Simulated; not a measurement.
## Calculated with an electronic-structure code: CuS, settings compared

Launch command:

```bash
dft run input.yaml --threads 1 --pin off --max-ram 2560MiB --backend cpu --events-out ev --progress --plain --runs-dir out
```

The input file (plane waves):

```yaml
crystal:
  lattice:
    - [1.85641225, 3.21539959, 0.0]
    - [-1.85641225, 3.21539959, 0.0]
    - [0.0, 0.0, 12.12946835]
  atoms:
    - { symbol: Cu, position: [0.0, 0.0, 0.0] }
    - { symbol: Cu, position: [0.0, 0.0, 0.5] }
    - { symbol: Cu, position: [0.33333, 0.33334, 0.25] }
    - { symbol: Cu, position: [0.66666, 0.66667, 0.75] }
    - { symbol: S, position: [0.0, 0.0, 0.1875] }
    - { symbol: S, position: [0.0, 0.0, 0.6875] }
    - { symbol: S, position: [0.33333, 0.33334, 0.4375] }
    - { symbol: S, position: [0.66666, 0.66667, 0.9375] }
kpoints:
  mp_grid: { grid: [6, 6, 2], shift: [0, 0, 0] }
magnetization:
  spin_polarized: true
scf:
  occupations: { method: fermi_dirac }
hamiltonian:
  pseudopotentials: { kind: paw }
  xc: r2scan
  hubbard:
    projectors: all-electron-ortho-atomic
    sites: [{ species: Cu, l: d, u_eff: 5.92 }]
basis:
  ecutwfc: 500
output:
  forces: true
  stress: true
  eigenvalues: true
```

Origin of the cell: a known structure type with other elements, at an estimated volume, so it need not be a known compound.

The smearing width isn't typed, so it takes its default of 0.1 eV.

Output of this run (shortened):

```
Warning: the atoms were moved onto the symmetric positions of the space group found under crystal.symmetry.tolerance 1.0e-5 (fractional; no operation is sought that the atoms, as they stand i […]
Cu: projections on atomic orbitals take those of the free atom [Ne] 3s2 3p6 3d10 4s1, of charge +0.00 (hamiltonian.pseudopotentials.projection_atoms); the dataset's partial waves leave at mos […]
S: projections on atomic orbitals take those of the free atom [Ne] 3s2 3p4, of charge +0.00 (hamiltonian.pseudopotentials.projection_atoms); the dataset's partial waves leave at most 1.6e-7 o […]
Pseudopotentials: kind: paw
Pseudopotential: Cu, paw, valence charge 19, recommended cutoff 500 eV (meta_gga), Cu.paw
Pseudopotential: S, paw, valence charge 6, recommended cutoff 500 eV (meta_gga), S.paw
Functional definition: r2SCAN
  exchange = r2scan_x(k0 = k0, k1 = k1, a1 = a1)
  correlation = r2scan_c
Crystal: 8 atoms, lattice volume = 144.804 Å³
Basis set: ecut = 500 eV, 3645 PW (Γ), exchange–correlation on 120×120×360 points (64 copies of the dense FFT grid, shifted against one another)
[… 11 lines left out …]
Initial density: superposition of atomic densities (chi_scale 0.1, normalization cell, long waves kept (reshape's long-wave potential 0.00 eV rms))
Functional: x = r2scan, c = r2scan; τ floored in thin density (d = 2e-4 eV/Å³)
SCF iter   1: F=—  HF=-30144.478181 eV  Δρ=3.52e-2  dr2=4.32e-1  dr2_τ=4.31e-2  dr2_m=1.24e0  M=4.000 μB ∫|m|=4.002 μB
SCF iter   2: F=—  HF=-30145.709977 eV  Δρ=1.96e-2  dr2=4.29e-1  dr2_τ=8.77e-3  dr2_m=2.26e-1  M=2.173 μB ∫|m|=2.201 μB  defer=43
SCF iter   3: F=—  HF=-30145.990589 eV  Δρ=1.67e-2  dr2=3.10e-1  dr2_τ=2.07e-3  dr2_m=1.47e-1  M=1.947 μB ∫|m|=1.970 μB  defer=48
SCF iter   4: F=—  HF=-30146.397854 eV  Δρ=9.41e-3  dr2=1.04e-1  dr2_τ=8.56e-4  dr2_m=2.75e-2  M=1.034 μB ∫|m|=1.067 μB  defer=66
SCF iter   5: F=—  HF=-30146.372342 eV  Δρ=3.14e-3  dr2=9.75e-3  dr2_τ=1.46e-4  dr2_m=8.85e-3  M=0.759 μB ∫|m|=0.799 μB  defer=86
[… 6 lines left out …]
SCF iter  12: F=—  HF=-30146.411856 eV  Δρ=1.22e-4  dr2=5.86e-5  dr2_τ=2.02e-7  dr2_m=0.00e0  M=0.000 μB ∫|m|=0.000 μB  defer=36
SCF iter  13: F=—  HF=-30146.411839 eV  Δρ=1.81e-5  dr2=1.66e-6  dr2_τ=9.84e-9  dr2_m=0.00e0  M=0.000 μB ∫|m|=0.000 μB  defer=36
SCF iter  14: F=—  HF=-30146.411839 eV  Δρ=1.17e-5  dr2=7.66e-7  dr2_τ=1.66e-9  dr2_m=0.00e0  M=0.000 μB ∫|m|=0.000 μB  defer=36
SCF iter  15: F=—  HF=-30146.411839 eV  Δρ=1.16e-5  dr2=6.06e-7  dr2_τ=1.07e-9  dr2_m=0.00e0  M=0.000 μB ∫|m|=0.000 μB  defer=36
SCF iter  16: F=-30146.411839 eV  HF=-30146.411839 eV  Δρ=3.21e-6  dr2=3.56e-8  dr2_τ=7.38e-11  dr2_m=0.00e0  M=0.000 μB ∫|m|=0.000 μB
SCF 1 converged in 16 iterations: F = -30146.411839 eV  dr2 = 3.56e-8
SCF converged after 16 iterations
Magnetization: 0.0000 μB (50.0000 up, 50.0000 down)
Absolute magnetization: 0.0000 μB (∫|ρ↑−ρ↓|)
Spin contamination: 0.0000 ħ² per cell (⟨S²⟩ above its minimum at these occupations)
Per-site moments (μB) at R_I (Å): [(0.0, 0.937902), (0.0, 0.937902), (0.0, 0.937902), (0.0, 0.937902), (0.0, 0.937902), (0.0, 0.937902), (0.0, 0.937902), (0.0, 0.937902)]
Free energy (F): -30146.411839 eV
Harris-Foulkes:  -30146.411839 eV  (|F-HF|=1.34e-8)
Internal energy: -30146.206104 eV  (E = F + TS)
E sigma→0 (E₀):  -30146.308971 eV
Entropy (-TS):   -0.205735 eV (-25.717 meV/atom)
Fermi energy:    6.899299 eV
--- Per-component energies (eV) ---
  E_band       = -2229.245306
  E_kinetic    = 1619.743401
  E_local      = -22661.287364  (includes V_loc(G=0)·N_el)
  E_nonlocal   = 1722.379345
  E_hartree    = 10018.372079
  E_xc         = -694.257762
  E_vxc        = -865.437877  (∫ρ·V_xc dr)
  E_hubbard    = 3.152000  (on-site DFT+U / exact-exchange correction)
  E_vhub       = -108.827153  (the Hubbard potential's part of the band-sum identity)
  E_paw        = -9172.437352  (= ΣΔE_a)
  E_vpaw       = -2025.436976  (= ΣTr[D̂ρ^β])
  E_aug_tail   = 0.000571  (compensation charges beyond the density's cutoff)
  E_vtau       = 52.890031  (kinetic-family band-sum trace: ∫τ·v_τ [+ j·A + Jᵃ·Aᵃ] dr)
  E_ewald      = -10980.227523
[… 9 lines left out …]
  atom   5  S      0.000000     0.000000    -0.082053
  atom   6  S      0.000000    -0.000000    -0.082053
  atom   7  S     -0.000000    -0.000000    -0.045371
  atom   8  S      0.000000     0.000000    -0.045371
  max |Σ_I F_I| component: 2.39e-6 eV/Å
--- Stress (GPa, compression-positive) ---
       -2.613242       0.000000      -0.000000
        0.000000      -2.613242       0.000000
       -0.000000      -0.000000      -1.853527
  P = ⅓ Tr σ = -2.3600 GPa (-23.600 kbar)
Occupation matrices written to <dir>
```

The same input was run again with these changes:

1. `scf.occupations.method` fermi_dirac → gaussian; `scf.occupations.width` default → 0.05
2. `basis.ecutrho_ratio` default → 4
3. `scf.n_extra_bands` default → 16; `basis.ecutrho_ratio` default → 9; `scf.occupations.width` default → 0.001
4. `output.stress` misspelt as stres; `scf.max_iter` default → 50

```
 run            end  SCF iterations  P (GPa)  max force component (eV/Å)  moment (μB)  ΔE(σ→0) (meV/atom)
base      converged              16    -2.36                       0.124         0.00                   0
   1      converged              18    -2.50                       0.129         0.00                0.54
   2      converged              16    -2.36                       0.124         0.00                0.00
   3      converged              50    -2.50                       0.130         0.22                0.58
   4  input refused               0        –                           –            –                   –
```

Energies are compared only where functional, datasets, charge and starting cell are the same.

Caveats of the base run: no moments, though an odd count or open d shells may carry them; spin is on but no moment was typed; the k mesh is coarse if the cell is a metal.

Time of the base run: 36 s on 1 thread of Intel(R) Xeon(R) Platinum 8559C (Emerald Rapids), on a shared host, peak memory 0.95 GiB, from the program's own first density.
